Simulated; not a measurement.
The calculation used an electronic-structure code, DFT PBE, scalar-relativistic, plane waves, PAW. Settings: cutoff 420 eV, Γ-centred meshes spaced at most about 0.3 Å⁻¹, and about 0.25 Å⁻¹ or finer for metals (2π included), Gaussian smearing. No spin polarisation.

Temperature and zero-point effects are left out.

Compare these two cells of Sc3InB, each relaxed at this level.

1.

Space group Pm-3m (No. 221). a = 4.688 Å, b = 4.688 Å, c = 4.688 Å, α = 90.00°, β = 90.00°, γ = 90.00°
```csv
atom,site,symmetry,x,y,z
Sc,3c,4/mm.m,0.0000,0.5000,0.5000
In,1a,m-3m,0.0000,0.0000,0.0000
B,1b,m-3m,0.5000,0.5000,0.5000
```

2.

Space group P6/mmm (No. 191). a = 6.169 Å, b = 6.169 Å, c = 6.221 Å, α = 90.00°, β = 90.00°, γ = 120.00°
```csv
atom,site,symmetry,x,y,z
Sc,6i,2mm,0.5000,0.5000,0.7514
In,1b,6/mmm,0.0000,0.0000,0.5000
In,1a,6/mmm,0.0000,0.0000,0.0000
B,2d,-6m2,0.6667,0.3333,0.5000
```

Task: Which is lower in energy, and by how much?

Result: Cell 1 is lower, by 246 meV/atom. Cell 1 has the antiperovskite type, space group Pm-3m (No. 221), 20.6 Å³/atom and no gap on its mesh; cell 2 has space group P6/mmm (No. 191), 20.5 Å³/atom and no gap. Counting In or Sc atoms around B (for each partner element, those within 1.25 times its shortest distance or 1.15 times the sum of covalent radii, where it is the nearest in units of that sum or under 1.3), cell 1 and cell 2 both have B 6. Origin: cell 1, reached from a cell as deposited in COD, among other starts; cell 2, invented.

Cells relaxed within their symmetry can be saddle points.
